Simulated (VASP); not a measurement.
# InAs (strained wurtzite), PBE single-point calculation: the unnamed code's output and VASP's

```xyz
4
Lattice="4.3121 0.0000 0.0000 -2.1560 3.7344 0.0000 0.0000 0.0000 7.3623" Properties=species:S:1:pos:R:3 pbc="T T T"
In    0.0000    2.4896    0.0212
In    2.1560    1.2448    3.7024
As    0.0000    2.4896    2.7397
As    2.1560    1.2448    6.4208
```

The unnamed code printed

```
SCF 1 converged in 7 iterations: F = -20908.877795 eV  dr2 = 4.48e-8
  greatest PAW one-centre occupation: 0.999 electrons in one spin orbital (limit 2), on the As atom at site 3 (counted from 0), in its partial waves of l = 2
NSCF: frozen V_eff on 7 k-points
SCF converged after 7 iterations
Free energy (F): -20908.877795 eV
Harris-Foulkes:  -20908.877795 eV  (|F-HF|=5.52e-9)
Internal energy: -20908.877661 eV  (E = F + TS)
E sigma→0 (E₀):  -20908.877728 eV
Entropy (-TS):   -0.000134 eV (-0.033 meV/atom)
Fermi energy:    7.070121 eV
--- Per-component energies (eV) ---
  E_band       = -666.648109
  E_kinetic    = 690.528429
  E_local      = -6744.971490  (includes V_loc(G=0)·N_el)
  E_nonlocal   = -606.708463
  E_hartree    = 3247.120514
  E_xc         = -587.641807
  E_vxc        = -355.288827  (∫ρ·V_xc dr)
  E_paw        = -11981.312070  (= ΣΔE_a)
  E_vpaw       = -144.439015  (= ΣTr[D̂ρ^β])
  E_aug_tail   = 0.000068  (compensation charges beyond the density's cutoff)
  E_ewald      = -4925.892841
  E_smearing   = -0.000134  (= −TS)
  E_closure    = -0.000000  (closes the sum)
  Σ components = -20908.877795   (vs F -20908.877795, Δ=0.00e0)
--- Forces (eV/Å), atoms counted from 1 ---
  atom   1  In    -0.00000000    -0.00000000     0.01202311
  atom   2  In     0.00000000     0.00000000     0.01202311
  atom   3  As    -0.00000000    -0.00000000    -0.01202151
  atom   4  As     0.00000000     0.00000000    -0.01202151
  max |Σ_I F_I| component: 3.19e-6 eV/Å
--- Stress (GPa, compression-positive) ---
        0.864918       0.000000       0.000000
        0.000000       0.864918       0.000000
        0.000000       0.000000      -1.968960
  P = ⅓ Tr σ = -0.0797 GPa (-0.797 kbar)
--- Band table (eV; the first three rows and the last of 57) ---
  k-point 0: bands = ["-27.9489", "-27.9488", "-27.9444", "-27.9444", "-27.9442", "-27.9442", "-27.9353", "-27.9353", "-27.9352", "-27.9352", "-7.3932", "-7.3157", "-7.3157", "-7.3153", "-7.3011", "-7.3011", "-7.2263", "-7.2263", "-7.2116", "-7.2116", "-4.4887", "-3.3371", "1.4562", "6.1999", "6.1999", "6.3636", "6.7954", "7.0657", "7.0657", "7.9248", "10.7866", "10.8767", "10.8767"]
  k-point 1: bands = ["-27.9489", "-27.9488", "-27.9443", "-27.9443", "-27.9443", "-27.9443", "-27.9352", "-27.9352", "-27.9352", "-27.9352", "-7.3821", "-7.3272", "-7.3138", "-7.3138", "-7.3035", "-7.3035", "-7.2239", "-7.2239", "-7.2135", "-7.2135", "-4.3587", "-3.5625", "1.9596", "4.8353", "6.3069", "6.3069", "6.9132", "6.9132", "8.0063", "8.0441", "10.7498", "11.0459", "11.0459"]
  k-point 2: bands = ["-27.9489", "-27.9489", "-27.9443", "-27.9443", "-27.9443", "-27.9443", "-27.9352", "-27.9352", "-27.9352", "-27.9352", "-7.3551", "-7.3551", "-7.3090", "-7.3090", "-7.3090", "-7.3090", "-7.2185", "-7.2185", "-7.2185", "-7.2185", "-4.0042", "-4.0042", "3.2119", "3.2119", "6.5882", "6.5882", "6.5882", "6.5882", "8.2950", "8.2950", "11.4780", "11.4780", "11.4780"]
  k-point 56: bands = ["-27.9486", "-27.9486", "-27.9444", "-27.9444", "-27.9443", "-27.9443", "-27.9350", "-27.9350", "-27.9350", "-27.9350", "-7.4363", "-7.4363", "-7.2817", "-7.2817", "-7.2700", "-7.2700", "-7.2213", "-7.2213", "-7.2198", "-7.2198", "-2.8191", "-2.8191", "1.5374", "1.5374", "4.0771", "4.0771", "5.5283", "5.5283", "8.8742", "8.8742", "11.3680", "11.3680", "12.5973"]
```

The two codes use different PAW datasets and cutoffs. VASP's cell holds 36 valence electrons and the unnamed code's 56. The unnamed code's stress includes a Pulay correction; VASP's doesn't.

Problem. What does VASP give for the same cell and level of theory?

Solution. gap between bands v and c -0.01 eV (bands overlap: a metal); least direct gap 0.00 eV; pressure 0.0 GPa; largest force 0.01 eV/Å.

From OUTCAR

```
k-points           NKPTS =     57   k-points in BZ     NKDIM =     57   number of bands    NBANDS=     26

   NELECT =      36.0000    total number of electrons

   dimension x,y,z NGX =    32 NGY =   32 NGZ =   56
   dimension x,y,z NGXF=    64 NGYF=   64 NGZF=  112

  energy-cutoff  :      520.00
  volume of cell :      118.55
      direct lattice vectors                 reciprocal lattice vectors
     4.312058909  0.000000000  0.000000000     0.231907778  0.133892018  0.000000000
    -2.156029455  3.734352558  0.000000000    -0.000000000  0.267784036  0.000000000
     0.000000000  0.000000000  7.362337162     0.000000000  0.000000000  0.135826434

 k-points in reciprocal lattice and weights: KPOINTS created by Atomic Simulation Env
   0.00000000  0.00000000  0.00000000       0.002
   0.08333333  0.00000000  0.00000000       0.010
   0.16666667  0.00000000  0.00000000       0.010
   0.25000000  0.00000000  0.00000000       0.010
   0.33333333  0.00000000  0.00000000       0.010
   0.41666667  0.00000000  0.00000000       0.010
   0.50000000  0.00000000  0.00000000       0.005
   0.08333333  0.08333333  0.00000000       0.010
   ...

 E-fermi :   3.9517

 k-point     1 :       0.0000    0.0000    0.0000
  band No.  band energies     occupation
      1     -10.5159      2.00000
      2     -10.4392      2.00000
      3     -10.4392      2.00000
      4     -10.4386      2.00000
      5     -10.4249      2.00000
      6     -10.4249      2.00000
      7     -10.3496      2.00000
      8     -10.3496      2.00000
      9     -10.3349      2.00000
     10     -10.3349      2.00000
     11      -7.6052      2.00000
     12      -6.4521      2.00000
     13      -1.6695      2.00000
     14       3.0800      2.00000
     15       3.0800      2.00000
     16       3.2462      2.00000
     17       3.6749      2.00000
     18       3.9474      1.10833
     19       3.9474      1.10833
     20       4.8042      0.00000
     21       7.6601      0.00000
     22       7.7490      0.00000
     23       7.7490      0.00000
     24       9.1423      0.00000
     25       9.1423      0.00000
     26      11.0457      0.00000

 k-point     2 :       0.0833    0.0000    0.0000
  band No.  band energies     occupation
      1     -10.5209      2.00000
      2     -10.4466      2.00000
      3     -10.4369      2.00000
      4     -10.4364      2.00000
      5     -10.4220      2.00000
      6     -10.4212      2.00000
      7     -10.3507      2.00000
      8     -10.3495      2.00000
      9     -10.3363      2.00000
     10     -10.3343      2.00000
     11      -7.5460      2.00000
     12      -6.4086      2.00000
     13      -1.6406      2.00000
     14       2.5105      2.00000
     15       2.6319      2.00000
     16       2.9653      2.00000
     17       3.5812      2.00000
     18       3.8715      1.96443
     19       4.4753      0.00000
     20       5.3273      0.00000
     21       7.5560      0.00000
     22       7.8275      0.00000
     23       7.8712      0.00000
     24       9.0302      0.00000
     25       9.3547      0.00000
     26      10.7779      0.00000

 k-point     3 :       0.1667    0.0000    0.0000
  band No.  band energies     occupation
      1     -10.5336      2.00000
      2     -10.4663      2.00000
      3     -10.4311      2.00000
      4     -10.4308      2.00000
      5     -10.4145      2.00000
      6     -10.4118      2.00000
      7     -10.3532      2.00000
      8     -10.3484      2.00000
      9     -10.3401      2.00000
     10     -10.3328      2.00000
     11      -7.3743      2.00000
     12      -6.2869      2.00000
     13      -1.5725      2.00000
     14       1.5674      2.00000
     15       1.7505      2.00000
     16       2.6909      2.00000
     17       3.3937      2.00000
     18       3.6697      2.00000
     19       5.0191      0.00000
     20       5.9371      0.00000
     21       7.4736      0.00000
     22       8.0279      0.00000
     23       8.1529      0.00000
     24       9.1148      0.00000
     25       9.9218      0.00000
     26      10.1334      0.00000

 ...

  Total        0.6752601      0.6752601     -1.4330651      0.0000000     -0.0000000      0.0000000
  in kB        9.1256947      9.1256947    -19.3669310      0.0000000     -0.0000000      0.0000000
  external PRESSURE =      -0.3718472 kB  Pullay stress =       0.0000000 kB

 POSITION                                       TOTAL-FORCE (eV/Angst)
 -----------------------------------------------------------------------------------
     -0.00000      2.48957      0.02120        -0.000000     -0.000000      0.012743
      2.15603      1.24478      3.70237         0.000000      0.000000      0.012743
     -0.00000      2.48957      2.73968         0.000000     -0.000000     -0.012743
      2.15603      1.24478      6.42084         0.000000      0.000000     -0.012743
 -----------------------------------------------------------------------------------
    total drift:                                0.000000      0.000000     -0.000601

  FREE ENERGIE OF THE ION-ELECTRON SYSTEM (eV)
  ---------------------------------------------------
  free  energy   TOTEN  =       -15.3788746351 eV

  energy  without entropy=      -15.3787409534  energy(sigma->0) =      -15.37880779
```

Cost: the PBE single point behind this (4 atoms in its input) took 2.2 min of wall time on one MPI rank of Intel Xeon Platinum 8488C. Launch command: `mpirun -np 1 vasp_std`. The host was shared with other jobs.
